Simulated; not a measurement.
# Property card for BeZn$_{2}$Te$_{3}$

Computed with an electronic-structure code, DFT PBE, scalar-relativistic, plane waves, PAW.

Settings: cutoff 420 eV, Γ-centred mesh 6×6×2 on the computed 12-atom cell, Gaussian smearing of 0.02 eV; no spin polarisation.

The structure is relaxed at this level of theory with its symmetry kept, and needn't be the ground state of this composition.

Space group P6_3mc (No. 186), hexagonal, a = 4.236 Å, c = 21.005 Å. Be has 4 Te at 2.46–2.56 Å; Zn on its first site has 4 Te at 2.64–2.67 Å; Zn on its second site has 4 Te at 2.64–2.66 Å; Te on its first site has 1 Be at 2.46 Å and 3 Zn at 2.64 Å; around Te on its second site lie 3 Be at 2.56 Å and 1 Zn at 2.67 Å; around Te on its third site lie 4 Zn at 2.64–2.66 Å.

| Quantity | Value |
| --- | --- |
| Volume per atom | 27.20 Å³ |
| Formation energy from the elements' standard states (uncorrected) | -0.394 eV/atom |
| Kohn–Sham band gap | 1.57 eV |
| Orbital (Löwdin) character of the top 1 eV of the valence band | Te 5p 91 %, unprojected 5 % |

Spin-orbit coupling is left out, which matters for the bands of heavy elements.

The cell was found from a structure generator's guess, not taken from experiment. Kohn–Sham gaps at this level usually fall short of measured ones.

Wall-clock times with 12 atoms in the input, where recorded: PBE cell relaxation, 12 s; PBE single point, 47 s. They ran on 4 threads of Intel Xeon 6975P-C (Granite Rapids). This isn't a like-for-like benchmark. The hosts were shared with other jobs. The program was a development build.
